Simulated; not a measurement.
Computed with DFT PBE, scalar-relativistic, plane waves, PAW. All cells share a 420 eV cutoff and Γ-centred k meshes spaced about 0.3 Å⁻¹ or finer (0.25 for metals, 2π included). No spin polarisation. Cell and atoms relax within the symmetry of the start, first on a coarse mesh.

One candidate of a structure search for Ta2Be was a cell proposed by chemical analogy (P-62m), with a guessed size:

```cif
data_structure
_symmetry_space_group_name_H-M 'P 1'
_symmetry_Int_Tables_number 1
_cell_length_a 6.2500
_cell_length_b 6.2500
_cell_length_c 3.6800
_cell_angle_alpha 90.000
_cell_angle_beta 90.000
_cell_angle_gamma 120.000
_cell_volume 124.49
loop_
_atom_site_label
_atom_site_type_symbol
_atom_site_fract_x
_atom_site_fract_y
_atom_site_fract_z
_atom_site_occupancy
Ta1 Ta 0.25600 0.00000 0.00000 1
Ta2 Ta 0.74400 0.74400 0.00000 1
Ta3 Ta 0.00000 0.25600 0.00000 1
Ta4 Ta 0.59400 0.00000 0.50000 1
Ta5 Ta 0.00000 0.59400 0.50000 1
Ta6 Ta 0.40600 0.40600 0.50000 1
Be1 Be 0.33333 0.66667 0.00000 1
Be2 Be 0.66667 0.33333 0.00000 1
Be3 Be 0.00000 0.00000 0.50000 1
```

**Question.** Where does the relaxation end?

**Answer.** It goes from P-62m at 13.8 Å³/atom to P-62m at 15.2 Å³/atom, and is of the Fe2P type. Conventional cell: a = 6.765 Å, c = 3.447 Å. Ta on its first site has 4 Be at 2.44–2.56 Å, 8 Ta at 2.88–2.99 Å and 2 Ta at 3.45 Å; Ta on its second site has 5 Be at 2.68–2.73 Å, 6 Ta at 2.88–2.95 Å and 6 Ta at 3.45–3.56 Å; around Be on a site of symmetry -6 lie 9 Ta at 2.56–2.68 Å; around Be on a site of symmetry -62m lie 6 Ta at 2.44 Å and 3 Ta at 2.73 Å.

```cif
data_structure
_symmetry_space_group_name_H-M 'P-62m'
_symmetry_Int_Tables_number 189
_cell_length_a 6.7650
_cell_length_b 6.7650
_cell_length_c 3.4466
_cell_angle_alpha 90.000
_cell_angle_beta 90.000
_cell_angle_gamma 120.000
_cell_volume 136.60
loop_
_atom_site_label
_atom_site_type_symbol
_atom_site_symmetry_multiplicity
_atom_site_Wyckoff_symbol
_atom_site_fract_x
_atom_site_fract_y
_atom_site_fract_z
_atom_site_occupancy
Ta1 Ta 3 f 0.25501 0.00000 0.00000 1
Ta2 Ta 3 g 0.59597 0.00000 0.50000 1
Be1 Be 2 c 0.33333 0.66667 0.00000 1
Be2 Be 1 b 0.00000 0.00000 0.50000 1
```

**Question.** How far does this end lie above the lowest Ta2Be cell of the search, and what is that cell?

**Answer.** It lies 73 meV/atom above the lowest cell, which is no proven ground state. Space group I4/mcm (No. 140), tetragonal, a = 6.031 Å, c = 4.916 Å. Ta is surrounded by 4 Be at 2.58 Å, 3 Ta at 2.74–2.89 Å and 8 Ta at 3.13–3.20 Å; Be is surrounded by 2 Be at 2.46 Å and 8 Ta at 2.58 Å. Counting all near atoms (those within 1.25 times the shortest distance at each site; a plus sign parts nearer from farther groups; a slash parts the counts of unlike sites), the guess's end has Ta 11/4+8, Be 6+3/9 and the lowest cell has Ta 15, Be 10. The lowest cell has 14.9 Å³/atom and no gap on its mesh; the guess's end has none either.

These runs have no spin–orbit coupling, which can matter for Ta. The guess's end is held by its symmetry and can be a saddle point. Some structure types and database cells were kept out of the candidates from the start, so a known form may be missing.

Cost: 3 of the runs behind this (PBE cell relaxation; inputs of 6 to 9 atoms) took 75 s to 4.5 min of wall time each, on one thread of AMD EPYC 7571. Launch command: `dft run input.yaml --threads 1 --pin off --max-ram 2560MiB --backend cpu --events-out ev --progress --plain --runs-dir out`. The hosts were shared, so the times are rough. The program was a development build.
